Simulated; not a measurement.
Magnetic orders of a VSnTe3 cell

All numbers below come from DFT PBE, scalar-relativistic, plane waves, PAW. Cutoff 420 eV, Γ-centred meshes of about 0.25 Å⁻¹ or finer for metals and 0.3 Å⁻¹ for insulators (2π included), Gaussian smearing. Collinear spin where magnetic atoms keep a moment.

The cell below was relaxed from parallel moments. Cell and atoms were then relaxed again from each of the other starts listed; signs follow the order of the atoms, and wave vectors are in units of this cell's reciprocal vectors.

```xyz
5
Lattice="4.0115 0.0000 0.0000 -2.0058 3.4741 0.0000 0.0000 0.0000 10.9031" Properties=species:S:1:pos:R:3 pbc="T T T"
V     0.0000    2.3161    1.6853
Sn    0.0000    0.0000    5.8416
Te    0.0000    0.0000    0.2042
Te    2.0058    1.1580    3.2642
Te    0.0000    2.3161    7.5946
```

A. parallel moments
B. no spin polarisation
C. cell doubled with wave vector (0, 0, ½), moments reversed in the second half

Task: Which order is lowest, and what are the energies and moments?

Result: A (ferromagnetic moments up to 1.7 μB) is level with C within the noise.

```csv
start,ends with,ΔE (meV/atom),largest site moment (μB),net moment (μB/atom),V (Å³/atom),gap on mesh (eV),group
A,ferromagnetic,0,1.72,0.31,30.39,0.00,P3m1
C,opposed,0,1.72,0.00,30.39,0.00,P3m1
B,no moments,60,0.00,0.00,29.55,0.00,P3m1
```

Only these collinear orders were computed (1 further start didn't finish or ended in doubt).

The k mesh leaves some 4 meV/atom of noise in the energy of each metallic cell. Weakly bound directions are ill-defined at this level, which has no dispersion term. Spin–orbit coupling, which can matter for Te, is left out.

Time and hardware: 3 of the runs behind this (PBE cell relaxation; inputs of 5 to 10 atoms) took 3 to 4.1 min of wall time each, on one thread of Intel Xeon 6975P-C (Granite Rapids). Launch command: `dft run input.yaml --threads 1 --pin off --max-ram 2560MiB --backend cpu --events-out ev --progress --plain --runs-dir out`. The hosts were shared with other jobs. The program was a development build.
